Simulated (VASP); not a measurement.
F, 1 atom in the cell. Symmetry: Fm-3m, No. 225, cubic system. The conventional cell has a = 3.435 Å, b = 3.435 Å, c = 3.435 Å, α = 90.00°, β = 90.00°, γ = 90.00°. F (site symmetry m-3m) has 12 F at 2.43 Å as nearest neighbours. The real solid is made of molecules; this cell is a model form.

- Program: VASP 6.6.1
- Task: electric field gradients
- Functional: PBE
- Potentials or basis: VASP PAW PBE potentials, release 64 (F)
- Cutoff: 520 eV
- k mesh: 16 × 16 × 16
- Occupations: fermi-dirac, width 0.05 eV
- Spin: no spin polarisation
- Dipole correction: no
- Further INCAR settings: ALGO = Fast; EDIFF = 1e-08; NBANDS = 10

Potentials or basis: VASP PAW PBE potentials, release 64 (F).

Command:

```console
$ cat potpaw_PBE.64/F/POTCAR > POTCAR
$ mpirun -np 1 vasp_std > vasp.out
```

Hardware: 1 thread of AMD EPYC 9R45 96-Core Processor (Zen 5) (shared host).

Question: Estimate the wall time of this run.

Answer: It took 6.8 s on 1 thread of AMD EPYC 9R45 96-Core Processor (Zen 5), on a shared host, peak memory 0.09 GiB. Counts: scf iterations 12, k points 145.
